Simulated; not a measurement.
Input

```yaml
crystal:
  lattice:
    - [-1.4178634455, 1.4178634455, 1.4178634455]
    - [1.4178634455, -1.4178634455, 1.4178634455]
    - [1.4178634455, 1.4178634455, -1.4178634455]
  atoms:
    - { symbol: Mn, position: [0.0, 0.0, 0.0] }
hamiltonian:
  xc: revpbe
  pseudopotentials:
    kind: paw
    paw:
      Mn: "pseudopotentials/Mn.paw"
basis:
  ecutwfc: 420
  fft_grid_basis: typed
kpoints:
  mp_grid: { grid: [18, 18, 18], shift: [0, 0, 0] }
magnetization:
  spin_polarized: false
scf:
  occupations: { method: fermi_dirac, width: 0.1 }
  lower_state_search: "off"
output:
  stress: true
```

and its output:

```
Engine: dft, aarch64-unknown-linux-gnu
Pseudopotentials: kind: paw
Pseudopotential: Mn, paw, valence charge 15, recommended cutoff 420 eV (normal) 
Functional definition: revPBE
  parameter kappa = 1.245
  parameter beta = 0.06672455060314922
  exchange = pbe_x(kappa = kappa, mu = beta*pi^2/3)
  correlation = pbe_c(beta = beta)
Crystal: 1 atoms, lattice volume = 11.402 Å³
Basis set: ecut = 420 eV, 225 PW (Γ)
Bands: 12, of which v1, the nominal top of the filled ones, is band 8 counted from 1 (7 counted from 0)
Symmetry: 48 space group operations
Space group: Im-3m (ITA 229), of the structure as read, at distance tolerance 2.3e-5 Å
k-points: 195 of 5832
Non-local potential: Mn, projectors of the file, l = 0: 3, l = 1: 2, l = 2: 3, l = 3: 1
PAW form: soft (Blöchl's): semilocal exchange-correlation on the pseudo side does not see the compensation charge
PAW frozen core: Mn, regenerated for the run's functional, and the local potential with it (the file was generated under x = pbe(κ = 0.804, μ = 0.2195149727645171), c = pbe(β = 0.06672455060314922))
PAW one-centre angular grid: Mn, 590 points (default); XC on 64 Gauss nodes
Initial density: superposition of atomic densities (neutral atoms: chi_scale 0, normalization atom), corrected by the library's trained network
Initial wavefunctions: pseudopotential atomic-orbital guess
Functional: x = revpbe(κ = 1.245, μ = 0.2195149727645171), c = pbe(β = 0.06672455060314922)
SCF iter   1: F=—  HF=-3901.977912 eV  |F-HF|=—  |Δ(HF+E_count)|=         —  Δρ=1.80e-3  dr2=7.93e-5  ethr=1.77e-3  ⟨swp⟩=4.1  Hψ=11106  notcnv=0
SCF iter   2: F=—  HF=-3901.977988 eV  |F-HF|=—  |Δ(HF+E_count)|=   7.58e-5  Δρ=7.57e-4  dr2=1.26e-5  ethr=5.29e-7  ⟨swp⟩=2.2  Hψ=5234  notcnv=0
SCF iter   3: F=—  HF=-3901.978028 eV  |F-HF|=—  |Δ(HF+E_count)|=   3.99e-5  Δρ=2.50e-4  dr2=1.36e-6  ethr=8.40e-8  ⟨swp⟩=2.1  Hψ=3157  notcnv=0
iter 4 did not close the SCF: its close was put off for the readings that it lacked (scf_convergence_deferred on its scf_iter line)
SCF iter   4: F=-3901.978033 eV  HF=-3901.978033 eV  |F-HF|=4.07e-9  |Δ(HF+E_count)|=   4.98e-6  Δρ=8.92e-6  dr2=1.58e-9  ethr=9.04e-9  ⟨swp⟩=2.1  Hψ=3150  notcnv=0
iter 5 did not close the SCF: its close was put off for the readings that it lacked (scf_convergence_deferred on its scf_iter line)
SCF iter   5: F=-3901.978033 eV  HF=-3901.978033 eV  |F-HF|=1.18e-11  |Δ(HF+E_count)|=   5.56e-9  Δρ=9.03e-7  dr2=3.05e-11  ethr=1.06e-11  ⟨swp⟩=2.0  Hψ=3892  notcnv=0
SCF iter   6: F=-3901.978033 eV  HF=-3901.978033 eV  |F-HF|=9.09e-13  |Δ(HF+E_count)|=  9.09e-13  Δρ=5.69e-8  dr2=1.69e-13  ethr=1.00e-12  ⟨swp⟩=1.7  Hψ=5618  notcnv=0
SCF 1 converged in 6 iterations: F = -3901.978033 eV  dr2 = 1.69e-13
SCF converged after 6 iterations
Free energy (F): -3901.978033 eV
Harris-Foulkes:  -3901.978033 eV  (|F-HF|=9.09e-13)
Internal energy: -3901.900187 eV  (E = F + TS)
E sigma→0 (E₀):  -3901.939110 eV
Entropy (-TS):   -0.077845 eV (-77.845 meV/atom)
Fermi energy:    19.360493 eV
--- Per-component energies (eV) ---
  E_band       = -176.241888
  E_kinetic    = 306.310251
  E_local      = -1622.322682  (includes V_loc(G=0)·N_el)
  E_nonlocal   = 236.130478
  E_hartree    = 671.764154
  E_xc         = -115.114820
  E_vxc        = -147.342768  (∫ρ·V_xc dr)
  E_paw        = -1299.654302  (= ΣΔE_a)
  E_vpaw       = -292.545445  (= ΣTr[D̂ρ^β])
  E_aug_tail   = -0.000008  (compensation charges beyond the density's cutoff)
  E_ewald      = -2078.977726
  E_core_change = -0.035532  (= ΣΔE_core)
  E_smearing   = -0.077845  (= −TS)
  E_closure    = -0.000000  (closes the sum)
  Σ components = -3901.978033   (vs F -3901.978033, Δ=0.00e0)
--- Stress (GPa, compression-positive) ---
       -9.464324      -0.000000      -0.000000
        0.000000      -9.464324       0.000000
        0.000000       0.000000      -9.464324
  P = ⅓ Tr σ = -9.4643 GPa (-94.643 kbar)
```

Run time: the revPBE equation of state behind this took 0.98 s (wall time) on 2 threads of Arm Neoverse V2. The host was shared with other jobs. The program was a development build.
